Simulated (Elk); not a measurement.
# Band table of a virtual crystal with nuclear charges 28.96, 30.04

```
cell (Å)
  2.9039 0.0000 0.0000
  0.0000 2.9039 0.0000
  0.0000 0.0000 2.9039
atom  nuclear charge  fractional position
  1  28.96  0.0000 0.0000 0.0000
  2  30.04  0.5000 0.5000 0.5000
```

This is a prototype cell at a chosen volume, and whether it is the ground state is a separate question.

Computed with Elk 11.2.3 (with local patches); functional PBEsol, scalar-relativistic. Settings: a Γ-centred 12×12×12 k mesh, Fermi–Dirac smearing of 0.054 eV, R·Kmax = 7.5, lmax = 8, sphere radii Z=28.96 2.26, Z=30.04 2.26 bohr, no spin polarisation. Methods: all-electron APW+lo with Dirac cores.

This run: nuclear charges 28.96 and 30.04.

Fractional nuclear charges stand for the mean of neighbouring elements (virtual-crystal approximation).

Elk's basis wasn't converged run by run.

Path points, in fractions of the reciprocal vectors: Γ (0.000, 0.000, 0.000), X (0.000, 0.500, 0.000), M (0.500, 0.500, 0.000), R (0.500, 0.500, 0.500). The distance column jumps between branches of the path. Levels in eV from the Fermi level; bands 4 to 20, counted from the lowest band of the run. The gap is zero.

```
# k(1/Å) point b4 b5 b6 b7 b8 b9 b10 b11 b12 b13 b14 b15 b16 b17 b18 b19 b20
0.000 Γ -10.71 -8.08 -8.08 -7.33 -7.33 -7.33 -3.55 -3.55 -2.62 -2.62 -2.62 6.34 6.34 6.34 11.53 11.53 12.95
0.216 - -10.52 -8.06 -8.04 -7.34 -7.34 -7.32 -3.56 -3.54 -2.68 -2.68 -2.63 4.79 6.63 6.63 11.62 12.27 14.19
0.433 - -9.98 -8.00 -7.92 -7.39 -7.39 -7.30 -3.60 -3.52 -2.85 -2.85 -2.65 2.23 7.46 7.46 11.92 12.69 17.66
0.649 - -9.14 -7.93 -7.72 -7.45 -7.45 -7.27 -3.66 -3.64 -3.05 -3.05 -2.67 -0.07 8.74 8.74 12.43 13.21 17.12
0.865 - -8.35 -7.86 -7.49 -7.49 -7.25 -7.20 -4.35 -3.68 -3.19 -3.19 -2.70 -1.50 10.38 10.38 13.14 14.01 14.63
1.082 X -8.12 -7.84 -7.51 -7.51 -7.25 -6.36 -5.31 -3.69 -3.24 -3.24 -2.71 -1.87 12.06 12.06 12.68 12.68 13.72
1.298 - -8.05 -7.81 -7.66 -7.52 -7.28 -6.06 -5.30 -3.63 -3.19 -3.17 -2.71 -1.86 9.75 10.45 12.21 12.89 14.37
1.515 - -7.97 -7.91 -7.62 -7.55 -7.38 -5.35 -5.24 -3.48 -3.07 -2.98 -2.73 -1.84 6.97 7.60 12.63 13.48 14.74
1.731 - -8.13 -7.96 -7.58 -7.49 -7.32 -5.08 -4.41 -3.27 -2.94 -2.76 -2.68 -1.82 4.56 5.08 13.29 14.42 15.24
1.947 - -8.26 -7.96 -7.61 -7.59 -7.10 -4.86 -3.56 -2.91 -2.83 -2.78 -2.29 -1.87 2.75 3.13 14.03 15.59 15.79
2.164 M -8.31 -7.96 -7.62 -7.62 -7.01 -4.74 -3.33 -2.79 -2.79 -2.35 -2.05 -2.05 2.00 2.29 14.42 16.07 16.07
2.419 - -8.25 -7.96 -7.60 -7.58 -7.12 -5.02 -3.60 -2.84 -2.83 -2.81 -2.78 -1.26 2.20 3.97 13.57 15.35 16.01
2.674 - -8.19 -7.94 -7.54 -7.48 -7.36 -6.30 -3.80 -3.18 -3.16 -2.94 -2.75 -0.01 2.50 7.39 11.51 14.13 16.89
2.929 - -8.68 -7.88 -7.64 -7.47 -7.38 -7.33 -3.63 -3.38 -3.21 -2.97 -2.71 1.56 3.09 9.49 11.44 13.14 18.57
3.184 - -9.71 -7.96 -7.88 -7.42 -7.40 -7.33 -3.57 -3.48 -2.98 -2.88 -2.67 3.38 4.11 7.85 12.40 15.98 16.02
3.439 - -10.45 -8.05 -8.03 -7.36 -7.35 -7.33 -3.56 -3.54 -2.72 -2.71 -2.63 5.26 5.48 6.74 11.91 12.99 14.19
3.694 Γ -10.71 -8.08 -8.08 -7.33 -7.33 -7.33 -3.55 -3.55 -2.62 -2.62 -2.62 6.34 6.34 6.34 11.53 11.53 12.95
3.961 - -10.42 -8.03 -8.03 -7.35 -7.35 -7.33 -3.55 -3.55 -2.75 -2.66 -2.66 5.64 5.64 5.88 12.70 12.70 14.14
4.229 - -9.60 -7.90 -7.90 -7.42 -7.42 -7.34 -3.51 -3.51 -2.98 -2.80 -2.80 4.44 4.44 5.11 15.36 15.36 16.89
4.497 - -8.46 -7.72 -7.72 -7.53 -7.53 -7.28 -3.43 -3.43 -3.02 -2.97 -2.97 3.45 3.45 4.53 13.88 13.88 14.35
4.764 - -7.97 -7.71 -7.71 -7.46 -7.46 -6.33 -3.58 -3.58 -2.92 -2.92 -2.58 2.90 2.90 4.20 10.85 10.85 11.04
5.032 - -7.98 -7.83 -7.83 -7.25 -7.25 -5.11 -3.93 -3.93 -2.65 -2.65 -1.23 2.88 2.88 4.06 8.29 8.29 8.40
5.300 - -7.97 -7.92 -7.92 -7.07 -7.07 -4.52 -4.24 -4.24 -2.42 -2.42 1.28 3.43 3.43 4.08 6.19 6.19 6.57
5.567 R -7.95 -7.95 -7.95 -7.00 -7.00 -4.36 -4.36 -4.36 -2.33 -2.33 4.06 4.42 4.42 4.42 4.69 4.69 4.69
5.822 - -7.98 -7.93 -7.91 -7.10 -7.04 -4.47 -4.28 -4.24 -2.44 -2.37 1.97 2.05 4.45 4.75 4.90 5.81 7.54
6.077 - -8.02 -7.87 -7.80 -7.31 -7.17 -4.74 -4.13 -3.95 -2.73 -2.52 -0.04 0.00 5.27 5.54 5.68 6.46 11.02
6.332 - -8.01 -7.77 -7.63 -7.54 -7.41 -5.03 -4.32 -3.65 -3.07 -2.74 -1.45 -1.29 6.58 6.63 7.10 7.50 14.87
6.587 - -7.90 -7.74 -7.71 -7.65 -7.44 -5.22 -5.11 -3.42 -3.39 -2.76 -2.44 -1.74 8.20 8.35 8.92 9.05 18.15
6.842 - -8.02 -7.80 -7.68 -7.55 -7.30 -5.96 -5.29 -3.61 -3.28 -3.03 -2.72 -1.85 10.22 10.46 11.04 11.07 16.04
7.097 X -8.12 -7.84 -7.51 -7.51 -7.25 -6.36 -5.31 -3.69 -3.24 -3.24 -2.71 -1.87 12.06 12.06 12.68 12.68 13.72
8.627 R -7.95 -7.95 -7.95 -7.00 -7.00 -4.36 -4.36 -4.36 -2.33 -2.33 4.06 4.42 4.42 4.42 4.69 4.69 4.69
8.898 - -8.00 -7.91 -7.91 -7.15 -7.00 -4.44 -4.26 -4.26 -2.50 -2.33 2.30 2.30 3.05 3.59 6.46 7.16 7.16
9.168 - -8.12 -7.80 -7.80 -7.50 -7.01 -4.58 -3.94 -3.94 -2.87 -2.34 0.39 0.39 2.38 2.79 9.21 10.13 10.13
9.439 - -8.25 -7.83 -7.67 -7.67 -7.01 -4.70 -3.37 -3.37 -3.20 -2.35 -1.14 -1.14 2.08 2.40 12.37 13.42 13.42
9.709 M -8.31 -7.96 -7.62 -7.62 -7.01 -4.74 -3.33 -2.79 -2.79 -2.35 -2.05 -2.05 2.00 2.29 14.42 16.07 16.07
```

Cost: the Elk run behind this (2 atoms in its input) took 38 s (wall time) on one thread of Arm Neoverse N1. Launch command: `OMP_NUM_THREADS=1 elk`. The host was shared, so the time is rough.
